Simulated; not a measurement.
## F started in the widest void in rocksalt SrO, 65 atoms, charge +1

All numbers come from an electronic-structure code (PAW, plane waves, no spin–orbit coupling) at the single k point (¼, ¼, ¼) without its symmetry partners. The atoms were relaxed with PBEsol in a fixed cell; other functionals are single points on those atoms unless said otherwise. The valence top and gap of the host come from its small cell on a dense mesh, with the band extrema sought between the mesh points, lined up by the mean potential, PBEsol gap 3.20 eV, r²SCAN gap 3.79 eV. The charge correction uses an assumed dielectric constant of 14.5.

Relaxed structure:

```
CELL_PARAMETERS angstrom
10.24549 0.00000 0.00000
0.00000 10.24549 0.00000
0.00000 0.00000 10.24549
ATOMIC_POSITIONS crystal
O 0.25030 0.99730 0.99769
O 0.25009 0.00094 0.50016
O 0.25009 0.49976 0.00136
O 0.23330 0.51645 0.51652
O 0.75012 0.99964 0.00000
O 0.75216 0.99796 0.50018
O 0.75213 0.49980 0.99837
O 0.74923 0.50030 0.50063
O 0.99780 0.24973 0.99760
O 0.00145 0.24960 0.50003
O 0.00014 0.74959 0.99998
O 0.99846 0.75168 0.50019
O 0.50022 0.24959 0.00122
O 0.51693 0.23260 0.51694
O 0.50037 0.75168 0.99827
O 0.50071 0.74875 0.50057
O 0.99786 0.99727 0.25011
O 0.00015 0.99963 0.74995
O 0.00153 0.49974 0.24993
O 0.99852 0.49980 0.75198
O 0.50030 0.00091 0.24992
O 0.50036 0.99791 0.75201
O 0.51665 0.51663 0.23304
O 0.50076 0.50027 0.74906
O 0.23332 0.23264 0.23311
O 0.24982 0.24925 0.74845
O 0.24976 0.74820 0.24958
O 0.25020 0.75143 0.75176
O 0.74863 0.24928 0.24966
O 0.75199 0.24968 0.75181
O 0.75193 0.75144 0.25004
O 0.75017 0.74966 0.75001
Sr 0.00009 0.99957 0.99993
Sr 0.99987 0.99942 0.50000
Sr 0.99991 0.49963 0.99978
Sr 0.99747 0.50086 0.50116
Sr 0.50016 0.99939 0.99969
Sr 0.50138 0.99706 0.50126
Sr 0.50131 0.50088 0.99729
Sr 0.50453 0.50442 0.50453
Sr 0.24867 0.24824 0.99792
Sr 0.24675 0.24646 0.50303
Sr 0.25001 0.75018 0.99958
Sr 0.24883 0.75264 0.50114
Sr 0.75083 0.24955 0.99954
Sr 0.75297 0.24840 0.50109
Sr 0.75054 0.74999 0.99988
Sr 0.75100 0.75052 0.50016
Sr 0.24874 0.99759 0.24862
Sr 0.25000 0.99921 0.75063
Sr 0.24719 0.50273 0.24706
Sr 0.24883 0.50072 0.75279
Sr 0.75084 0.99919 0.24986
Sr 0.75054 0.99955 0.75037
Sr 0.75289 0.50072 0.24870
Sr 0.75101 0.49982 0.75087
Sr 0.99810 0.24820 0.24849
Sr 0.99971 0.24954 0.75061
Sr 0.99974 0.75017 0.24986
Sr 0.00001 0.75000 0.75039
Sr 0.50318 0.24618 0.24637
Sr 0.50128 0.24839 0.75291
Sr 0.50129 0.75272 0.24871
Sr 0.50030 0.75052 0.75085
F 0.37763 0.37600 0.37700
```

Chemical potentials μ are those of reference phases of the elements at zero temperature by the same functional (the usual solids, diamond for C, grey Sn, and the molecules H2, N2, O2, F2, Cl2, Br2 and S8).

| functional | E(defect) − E(host) − Σ nμ + q·E_VBM (eV) | monopole (eV) | alignment (eV) | formation energy at E_F = VBM (eV) | moment (μB) | wall time, shared host |
| --- | --- | --- | --- | --- | --- | --- |
| PBEsol | -0.52 | 0.14 | 0.02 | -0.36 | 0 (no spin) | 4.2 s on NVIDIA GB200 (relaxation) |
| r²SCAN | -0.39 | 0.14 | 0.02 | -0.23 | 0 (no spin) | 4.3 s on NVIDIA GB200 |

Q: How does the monopole term follow by hand for this cubic cell?

A: q²·α·e²/(4πε₀)/(2εL) with the Madelung constant α = 2.837 and e²/4πε₀ = 14.40 eV·Å: 1 × 2.837 × 14.40 / (2 × 14.5 × 10.245) = 0.14 eV.

r²SCAN one-electron levels near the gap (the ten most localised at most), from the host's valence top, not corrected for the charge's images:

| level (eV) | spin | filling | atoms sharing it | element of the atom with most weight |
| --- | --- | --- | --- | --- |
| -0.29 | both | 2.00 | 20.0 | spread |
| -0.28 | both | 2.00 | 19.1 | O |
| -0.28 | both | 2.00 | 19.3 | O |
| -0.26 | both | 2.00 | 16.9 | O |
| -0.26 | both | 2.00 | 17.1 | O |
| -0.22 | both | 1.98 | 25.0 | spread |
| -0.22 | both | 1.98 | 25.1 | spread |
| -0.20 | both | 1.78 | 4.4 | O |
| -0.18 | both | 1.16 | 14.9 | O |
| -0.18 | both | 1.10 | 15.1 | O |

The charge may sit partly in a band of the host, at the cell's one k point and not at the band edge; then the formation energy is too high and the charge correction doesn't apply as it stands.

The runs had no spin polarisation though PBEsol leaves holes or close levels at the Fermi level; a state of higher spin may be lower.

All elements are taken at their own reference at once; growth conditions shift these energies, within the limits that competing phases set.

One k point and a cell of this size can leave errors of several tenths of an eV in such numbers.
